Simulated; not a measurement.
All numbers below come from DFT PBE, scalar-relativistic, plane waves, PAW. Settings: cutoff 420 eV, Γ-centred meshes spaced at most about 0.3 Å⁻¹ (2π included), Gaussian smearing. No spin polarisation.

All energies are static (0 K, no zero-point motion).

Two forms of ZnCd₂S₃ were relaxed alike.

A.

```
CELL_PARAMETERS angstrom
4.06710 0.00000 0.00000
-2.03355 3.52221 0.00000
0.00000 0.00000 20.12254
ATOMIC_POSITIONS crystal
Zn 0.33333 0.66667 0.00153
Zn 0.66667 0.33333 0.50153
Cd 0.33333 0.66667 0.33993
Cd 0.33333 0.66667 0.66551
Cd 0.66667 0.33333 0.16551
Cd 0.66667 0.33333 0.83993
S 0.33333 0.66667 0.11852
S 0.33333 0.66667 0.46721
S 0.33333 0.66667 0.79230
S 0.66667 0.33333 0.29230
S 0.66667 0.33333 0.61852
S 0.66667 0.33333 0.96721
```

B.

```
CELL_PARAMETERS angstrom
4.06742 0.00000 0.00000
-2.03371 3.52249 0.00000
0.00000 0.00000 20.12484
ATOMIC_POSITIONS crystal
Zn 0.00000 0.00000 0.99998
Zn 0.00000 0.00000 0.49998
Cd 0.33333 0.66667 0.16385
Cd 0.66667 0.33333 0.66385
Cd 0.66667 0.33333 0.33823
Cd 0.33333 0.66667 0.83823
S 0.00000 0.00000 0.11690
S 0.00000 0.00000 0.61690
S 0.33333 0.66667 0.29058
S 0.66667 0.33333 0.79058
S 0.66667 0.33333 0.46546
S 0.33333 0.66667 0.96546
```

Task: Which is lower in energy, and by how much?

Result: They are level within the accuracy (under 1 meV/atom apart). A has Zn and Cd ordered on wurtzite sites, space group P6_3mc (No. 186), 24.0 Å³/atom and a gap of 1.22 eV on its mesh; B has space group P6_3mc (No. 186), 24.0 Å³/atom and a gap of 1.18 eV. Counting S atoms around Cd and Zn (those within 1.25 times the shortest such distance or 1.15 times the sum of covalent radii), A and B both have Zn 4, Cd 4. Both come from invented guesses. The lowest form computed isn't among them: it has Zn and Cd ordered on wurtzite sites, space group Cmc2_1 (No. 36), 23.9 Å³/atom and lies 24 meV/atom below the best shown.

Kohn–Sham gaps at this level usually fall short of measured ones. Cells relaxed within their symmetry can be saddle points. Some structure types and database cells were kept out of the candidates from the start, so a known form may be missing.
